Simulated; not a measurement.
Method: DFT PBE, scalar-relativistic, plane waves, PAW. Cutoff 420 eV, Γ-centred meshes of about 0.25 Å⁻¹ or finer for metals and 0.3 Å⁻¹ for insulators (2π included), Gaussian smearing. Collinear spin where magnetic atoms keep a moment.

Relaxed structures of K4ScTl3, with energies over the first row. Coordination counts all near atoms (those within 1.25 times the shortest distance at each site; a plus sign parts nearer from farther groups; a slash parts the counts of unlike sites).

| # | form | sites | V (Å³/atom) | coordination | ΔE (meV/atom) | moments |
| --- | --- | --- | --- | --- | --- | --- |
| 1 | P6/mmm | K 4h; Sc 1b; Tl 3g | 48.9 | K 6+1, Sc 6, Tl 6+4 | 0 | no moments |
| 2 | P4/mmm | K 2g, 2g; Sc 1c; Tl 2h, 1d | 41.0 | K 10, Sc 2+8, Tl 1+4/8+6 | 72 | ferromagnetic moments up to 0.6 μB |
| 3 | Pm-3m | K 3c, 1b; Sc 1a; Tl 3d | 39.9 | K 6, Sc 6, Tl 6 | 127 | ferromagnetic moments up to 0.4 μB |
| 4 | Im-3m | K 8c; Sc 2a; Tl 6b | 39.5 | K 8+6, Sc 8+6, Tl 8+6 | 146 | no moments |

A further structure, relaxed alike (no moments):

```
K Sc Tl
1.0
     3.98154    2.29874    5.42229
    -3.98154    2.29874    5.42229
     0.00000   -4.59749    5.42229
K Sc Tl
4 1 3
Cartesian
  0.0000 2.2987 5.4223
  -1.9908 -1.1494 5.4223
  1.9908 -1.1494 5.4223
  0.0000 0.0000 8.1334
  0.0000 0.0000 0.0000
  0.0000 -2.2987 2.7111
  1.9908 1.1494 2.7111
  -1.9908 1.1494 2.7111
```

Problem. Place it among the others.

Solution. It falls between rows 1 and 2, 48 meV/atom above row 1, with space group R-3m (No. 166) and 37.2 Å³/atom. Counting all near atoms, this cell has K 6+6, Sc 6+6, Tl 6+6 and row 1 has K 6+1, Sc 6, Tl 6+4. K on a site of symmetry 2/m is surrounded by 2 K at 3.55 Å, 4 Tl at 3.55 Å, 4 K at 3.98 Å and 2 Sc at 3.98 Å; K on a site of symmetry -3m is surrounded by 6 K at 3.55 Å and 6 Tl at 3.98 Å; Sc has 6 Tl at 3.55 Å and 6 K at 3.98 Å; Tl has 2 Sc at 3.55 Å, 4 K at 3.55 Å, 4 Tl at 3.98 Å and 2 K at 3.98 Å.

Even the lowest cell shown lies +0.13 eV/atom against the elements' standard structures at this level. For metals, differences of a few meV/atom aren't resolved. Spin–orbit coupling, which can matter for Tl, is left out. A magnetic state wasn't ruled out in cells without spin, among them P6/mmm. Another magnetic order may lie lower. Trial moments fell under 0.15 μB along the way in P6/mmm, R-3m and Im-3m; another start might hold them. With atoms moved at random, the further cell (by 149 meV/atom) fell into a lower structure. Row 1, row 2, row 3 and row 4 had no clear such test and can be saddle points. Some candidate types were left out of the draw beforehand, so a known form may be missing.

Wall-clock times with 8 atoms in the input, where recorded: PBE single point (3 runs), 33 to 58 s each; PBE cell relaxation (5 runs), 80 s to 13 min each. They ran on one thread of Intel Xeon at 2.7 GHz. Launch command: `dft run input.yaml --threads 1 --pin off --max-ram 2560MiB --backend cpu --events-out ev --progress --plain --runs-dir out`. This isn't a like-for-like benchmark. The hosts were shared, so the times are rough. The program was a development build.
